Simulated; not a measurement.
## Settings compared: CaTl

The command:

```bash
dft run input.yaml --threads 1 --pin off --max-ram 2560MiB --backend cpu --events-out ev --progress --plain --runs-dir out
```

Input:

```yaml
crystal:
  lattice:
    - [3.691021, 0.0, 0.0]
    - [0.0, 3.691021, 0.0]
    - [0.0, 0.0, 3.691021]
  atoms:
    - { symbol: Tl, position: [0.0, 0.0, 0.0] }
    - { symbol: Ca, position: [0.5, 0.5, 0.5] }
  symmetry: { tolerance: 0.0003 }
kpoints:
  mp_grid: { grid: [5, 5, 5], shift: [0, 0, 0] }
magnetization:
  spin_polarized: false
scf:
  occupations: { method: fermi_dirac, width: 0.0538 }
hamiltonian:
  pseudopotentials: { kind: paw }
  xc: pbe
basis:
  ecutwfc: 420
output:
  forces: true
  stress: true
  eigenvalues: true
  write_density: true
  write_potential: true
  elf: true
  volumetric_format: npy
```

Origin of the cell: a known structure type with other elements, at an estimated volume, so it need not be a known compound.

Output of this run (shortened):

```
Pseudopotentials: kind: paw
Pseudopotential: Tl, paw, valence charge 13, recommended cutoff 420 eV (normal), Tl.paw
Pseudopotential: Ca, paw, valence charge 10, recommended cutoff 420 eV (normal), Ca.paw
Functional definition: PBE
  exchange = pbe_x(kappa = kappa, mu = beta*pi^2/3)
  correlation = pbe_c(beta = beta)
Crystal: 2 atoms, lattice volume = 50.285 Å³
Basis set: ecut = 420 eV, 1021 PW (Γ), exchange–correlation on 50×50×50 points (8 copies of the dense FFT grid, shifted against one another)
Bands: 16, of which v1, the nominal top of the filled ones, is band 12 counted from 1 (11 counted from 0)
Symmetry: 48 space group operations
Space group: Pm-3m (ITA 221), of the structure as read, at distance tolerance 1.1e-3 Å
k-points: 10 of 125
[… 4 lines left out …]
Initial density: superposition of atomic densities (neutral atoms: chi_scale 0, normalization atom), corrected by the library's trained network
Functional: x = pbe(κ = 0.804, μ = 0.219515), c = pbe(β = 0.066725)
SCF iter   1: F=—  HF=-13261.630289 eV  Δρ=1.96e-3  dr2=1.48e-3
SCF iter   2: F=—  HF=-13261.630567 eV  Δρ=1.17e-3  dr2=4.28e-4
SCF iter   3: F=—  HF=-13261.630795 eV  Δρ=4.51e-4  dr2=1.62e-4
SCF iter   4: F=—  HF=-13261.630743 eV  Δρ=1.05e-4  dr2=9.19e-6
SCF iter   5: F=—  HF=-13261.630798 eV  Δρ=2.81e-5  dr2=8.63e-7
SCF iter   6: F=—  HF=-13261.630797 eV  Δρ=1.24e-5  dr2=1.70e-7
SCF iter   7: F=-13261.630797 eV  HF=-13261.630797 eV  Δρ=3.90e-6  dr2=1.84e-8
SCF 1 converged in 7 iterations: F = -13261.630797 eV  dr2 = 1.84e-8
SCF converged after 7 iterations
Free energy (F): -13261.630797 eV
Harris-Foulkes:  -13261.630797 eV  (|F-HF|=1.75e-8)
Internal energy: -13261.613306 eV  (E = F + TS)
E sigma→0 (E₀):  -13261.622052 eV
Entropy (-TS):   -0.017491 eV (-8.745 meV/atom)
Fermi energy:    11.043392 eV
--- Per-component energies (eV) ---
  E_band       = -98.837171
  E_kinetic    = 616.369019
  E_local      = -1498.560461  (includes V_loc(G=0)·N_el)
  E_nonlocal   = 380.250517
  E_hartree    = 528.881986
  E_xc         = -369.601069
  E_vxc        = -315.841855  (∫ρ·V_xc dr)
  E_paw        = -11023.453506  (= ΣΔE_a)
  E_vpaw       = -338.820892  (= ΣTr[D̂ρ^β])
  E_aug_tail   = 0.000028  (compensation charges beyond the density's cutoff)
  E_ewald      = -1895.499821
  E_smearing   = -0.017491  (= −TS)
  Σ components = -13261.630797   (vs F -13261.630797, Δ=0.00e0)
--- Forces (eV/Å), atoms counted from 1 ---
  atom   1  Tl    -0.000000     0.000000    -0.000000
  atom   2  Ca     0.000000    -0.000000     0.000000
  max |Σ_I F_I| component: 0.0 eV/Å
--- Stress (GPa, compression-positive) ---
        8.379076      -0.000000       0.000000
       -0.000000       8.379076       0.000000
        0.000000       0.000000       8.379076
  P = ⅓ Tr σ = 8.3791 GPa (83.791 kbar)
```

The same input was run again with these changes:

1. `basis.ecutwfc` 420 → "500 eV"; `scf.occupations.method` fermi_dirac → gaussian; `scf.occupations.width` 0.0538 → 0.05
2. `basis.ecutwfc` 420 → "500 eV"
3. `basis.ecutwfc` 420 → "51.4 Ry"; `scf.occupations.method` fermi_dirac → methfessel_paxton; `scf.occupations.width` 0.0538 → 0.15; `hamiltonian.xc` pbe → r2scan
4. `scf.mixing.preconditioner` default → ldos; `kpoints.mp_grid.grid` [5, 5, 5] → [6, 6, 6]

```csv
run,end,SCF iterations,P (GPa),max force component (eV/Å),moment (μB),ΔE(σ→0) (meV/atom)
base,converged,7,8.38,0.000,–,0
1,converged,6,8.41,0.000,–,-0.16
2,converged,6,8.38,0.000,–,-0.81
3,converged,6,7.42,0.000,–,–
4,converged,6,7.89,0.000,–,-47.14
```

Energies are compared only where functional, datasets, charge and starting cell are the same.

Caveats of the base run: no moments, though an odd count or open d shells may carry them; no spin-orbit coupling, though heavy elements are present; the k mesh is coarse if the cell is a metal.

The base run took 1 s on 1 thread of Arm Neoverse V1 (shared host), peak memory 0.27 GiB, from the program's own first density.
